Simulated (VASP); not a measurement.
## C6H6: relaxation of the atoms with PBE+D3(BJ)

Molecule: C6H6, in a box.

```
CELL_PARAMETERS angstrom
15.14669 0.00000 0.00000
0.00000 15.64669 0.00000
0.00000 0.00000 16.14669
ATOMIC_POSITIONS crystal
C 0.50188 0.47365 0.58081
C 0.46612 0.42332 0.51877
C 0.46428 0.45285 0.43796
C 0.49819 0.53271 0.41917
C 0.53385 0.58309 0.48123
C 0.53568 0.55356 0.56205
H 0.50341 0.45058 0.64387
H 0.43965 0.36100 0.53342
H 0.43637 0.41357 0.38955
H 0.49682 0.55571 0.35609
H 0.56024 0.64544 0.46660
H 0.56350 0.59287 0.61048
```

| Quantity | Value |
| --- | --- |
| Program | VASP 6.6.1 |
| Task | relaxation of the atoms |
| Functional | PBE |
| Dispersion | D3(BJ) |
| Potentials or basis | VASP PAW PBE potentials, release 64 (C, H) |
| Cutoff | 400 eV |
| k mesh | 1 × 1 × 1 |
| Occupations | gaussian, width 0.01 eV |
| Spin | no spin polarisation |
| Atoms held fixed (from 0) | [0] |
| Further INCAR settings | ALGO = Normal; EDIFF = 1e-06; ISYM = 0; IBRION = 2; EDIFFG = -0.03; NSW = 120 |

```json
{
  "Energy gained by relaxing": "3.0 meV/atom",
  "Ionic steps": "18",
  "Gap between the frontier levels": "5.10 eV",
  "Dispersion energy per atom": "-0.025 eV"
}
```

The path:
```
step  energy change (eV)  largest force (eV/Å)  pressure (GPa)
   1              0.0000                0.3939            0.06
   2             -0.0312                0.7091           -0.02
   3             -0.0314                0.7483           -0.03
   4             -0.0250                0.6868           -0.05
   5             -0.0338                0.4898           -0.04
   6             -0.0341                0.1917           -0.04
   7             -0.0351                0.2267           -0.04
   8             -0.0351                0.1694           -0.04
   9             -0.0353                0.1842           -0.04
  10             -0.0356                0.1643           -0.04
  11             -0.0356                0.1544           -0.04
  12             -0.0358                0.1259           -0.04
  13             -0.0360                0.0834           -0.04
  14             -0.0361                0.0697           -0.04
  15             -0.0362                0.0444           -0.04
  16             -0.0363                0.0351           -0.04
  17             -0.0363                0.0356           -0.04
  18             -0.0364                0.0208           -0.05
```

Final structure:
```
C H
1.0
    15.14669    0.00000    0.00000
     0.00000   15.64669    0.00000
     0.00000    0.00000   16.14669
C H
6 6
Direct
  0.50188 0.47365 0.58081
  0.46582 0.42285 0.51825
  0.46395 0.45263 0.43669
  0.49814 0.53323 0.41776
  0.53416 0.58406 0.48037
  0.53602 0.55425 0.56192
  0.50336 0.45036 0.64454
  0.43914 0.35990 0.53328
  0.43578 0.41297 0.38776
  0.49672 0.55650 0.35404
  0.56083 0.64703 0.46555
  0.56411 0.59380 0.61101
```

Levels at points of the mesh, in eV from the valence-band top:
| k point | band 13 | band 14 | band 15 | band 16 | band 17 | band 18 |
| --- | --- | --- | --- | --- | --- | --- |
| (0.00, 0.00, 0.00) | -1.87 | 0.00 | 0.00 | 5.10 | 5.11 | 5.76 |

Wall time 8.6 min on 4 MPI ranks on Intel(R) Xeon(R) Platinum 8559C (Emerald Rapids), on a shared host, peak memory 0.68 GiB a rank.

Caveat: the cutoff is under 1.25 times the usual one of these potentials, so pressure, stress and relaxed cells hold a basis-set (Pulay) error.
